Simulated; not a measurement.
## LaS, relaxed from a wurtzite start to space group P6_3/mmc (read at 0.02 Å)

The computed numbers are results of PBE, scalar-relativistic (no spin polarisation) in a plane-wave PAW code at 420 eV, Γ-centred 10×10×6 mesh, 0.05 eV Gaussian smearing. The datasets are the program's generated set soft_2.

```cif
data_structure
_symmetry_space_group_name_H-M 'P6_3/mmc'
_symmetry_Int_Tables_number 194
_cell_length_a 4.9464
_cell_length_b 4.9464
_cell_length_c 5.8386
_cell_angle_alpha 90.000
_cell_angle_beta 90.000
_cell_angle_gamma 120.000
_cell_volume 123.71
loop_
_atom_site_label
_atom_site_type_symbol
_atom_site_symmetry_multiplicity
_atom_site_Wyckoff_symbol
_atom_site_fract_x
_atom_site_fract_y
_atom_site_fract_z
_atom_site_occupancy
La1 La 2 c 0.66667 0.33333 0.75000 1
S1 S 2 d 0.66667 0.33333 0.25000 1
```

This is a trial structure; measured cells of the compound in the Crystallography Open Database are in space group Fm-3m (rock salt).

Cell and atoms are those of this level's equilibrium.

The run used a cell of 4 atoms; the mesh refers to it.

- Volume: 30.93 Å³/atom
- Band gap: zero (metallic)
- Bader charges: La 1.51; S -1.51 e
- Formation energy from the elements (0 K, uncorrected): -1.91 eV/atom
- Bulk modulus (Birch–Murnaghan): 59 GPa
- Pressure derivative B0′: 4.4

Question: Fill in the density of states at the Fermi level (PBE).

Answer: 1.1 states/(eV·atom).

Question: Estimate the f electrons (orthogonalised atomic orbitals) at this level of theory (PBE).

Answer: La 0.22.

A formal count (La³⁺, S²⁻) leaves 1 electron a formula unit beyond the anions' closed shells. It goes into the bands above the anion p states, which fits the metal found.

No spin–orbit coupling, a notable omission for heavy elements.

Wall-clock times with 4 atoms in the input, where recorded: PBE fixed-volume relaxation (7 runs), 18 to 24 s each; PBE single point, 41 s. They ran on 2 threads of Arm Neoverse V1. Launch command: `dft run input.yaml --threads 2 --pin off --max-ram 2662MiB --backend cpu --events-out ev --progress --plain --runs-dir out`. This isn't a like-for-like benchmark. The hosts were shared, and the program was a development build.
